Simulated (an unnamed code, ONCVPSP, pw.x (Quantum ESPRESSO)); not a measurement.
## What a changed setting does to a pw.x run (fcc W)

Potential: optimised norm-conserving Vanderbilt (ONCV), ONCVPSP 4.0.1.1 (patched build), PBE; core [Kr] 4d10 4f14, reference 5s2 5p6 5d4 6s2; waves: 5s+6s: rc 2.14 bohr, ncon 5, nbas 9, qcut 7.2 1/bohr, 3 projectors, debl 3.6 Ha; 5p: rc 1.80 bohr, ncon 4, nbas 8, qcut 7.1 1/bohr, 2 projectors, debl 3.3 Ha; 5d: rc 1.86 bohr, ncon 5, nbas 10, qcut 6.6 1/bohr, 1 projector; local part: polynomial inside 1.64 bohr (lpopt 5, dvloc0 0 Ha); core correction: none.

The reference run (k-mesh 14³, cutoffs 45/180 Ry, Fermi–Dirac 0.01 Ry, mixing_beta 0.4, conv_thr 1e-9, no spin) gives -2.81 GPa at 16.478 Å³/atom, where all-electron LAPW gives -0.06 GPa. This run, with its own iteration cap, changes ecutwfc (ecutrho with it) to 8, a wrong or extreme entry chosen on purpose.

```
&control
  calculation='scf', prefix='x', pseudo_dir='./', outdir='./tmp', tstress=.true., disk_io='none'
/
&system
  ibrav=0, nat=1, ntyp=1, ecutwfc=8, ecutrho=32, nbnd=15,
  occupations='smearing', smearing='fd', degauss=0.01
/
&electrons
  conv_thr=1e-09, mixing_beta=0.4, electron_maxstep=70
/
ATOMIC_SPECIES
W 1.0 W.UPF
CELL_PARAMETERS angstrom
  0.00000000 2.01972156 2.01972156
  2.01972156 0.00000000 2.01972156
  2.01972156 2.01972156 0.00000000
ATOMIC_POSITIONS crystal
W 0.0000 0.0000 0.0000
K_POINTS automatic
14 14 14 0 0 0
```

```bash
pw.x < W.scf.in > W.scf.out
```

Q: How does the run end?

A: It converges in 8 iterations; the free energy moves by +91.22 eV/atom and the pressure by -1407.78 GPa. The result is not a property of the crystal.

```
Message from routine setup:
     using ibrav=0 with symmetry is DISCOURAGED, use correct ibrav instead
     lattice parameter (alat)  =       5.3977  a.u.
     unit-cell volume          =     111.1991 (a.u.)^3
     number of electrons       =        14.00
     number of Kohn-Sham states=           15
     kinetic-energy cutoff     =       8.0000  Ry
     charge density cutoff     =      32.0000  Ry
     scf convergence threshold =      1.0E-09
     Exchange-correlation= PBE
     number of k points=   104  Fermi-Dirac smearing, width (Ry)=  0.0100
     iteration #  1     ecut=     8.00 Ry     beta= 0.40
     total energy              =    -131.00420346 Ry
     estimated scf accuracy    <       2.25090260 Ry
     iteration #  2     ecut=     8.00 Ry     beta= 0.40
     total energy              =    -130.65443108 Ry
     estimated scf accuracy    <       0.58642177 Ry
     iteration #  3     ecut=     8.00 Ry     beta= 0.40
     total energy              =    -130.72317674 Ry
     estimated scf accuracy    <       0.01094774 Ry
     [... 2 iterations left out ...]
     iteration #  6     ecut=     8.00 Ry     beta= 0.40
     total energy              =    -130.72330634 Ry
     estimated scf accuracy    <       0.00000002 Ry
     iteration #  7     ecut=     8.00 Ry     beta= 0.40
     total energy              =    -130.72330634 Ry
     estimated scf accuracy    <          9.2E-09 Ry
     iteration #  8     ecut=     8.00 Ry     beta= 0.40
     the Fermi energy is    24.9004 ev
!    total energy              =    -130.72330634 Ry
     estimated scf accuracy    <          1.0E-11 Ry
     smearing contrib. (-TS)   =      -0.00337675 Ry
     The total energy is F=E-TS. E is the sum of the following terms:
     one-electron contribution =      -8.98087162 Ry
     hartree contribution      =       9.92784874 Ry
     xc contribution           =     -13.94372734 Ry
     ewald contribution        =    -117.72317937 Ry
     convergence has been achieved in   8 iterations
          total   stress  (Ry/bohr**3)                   (kbar)     P=   -14105.84
     Message from routine punch:
     Nothing written, as per user request (disk_io='none')
```

The run took about 1.2 s on one core of a shared host (Intel(R) Xeon(R) 6975P-C, 192 threads, 1512 GiB, load 46).

Quantum ESPRESSO was version 7.5.
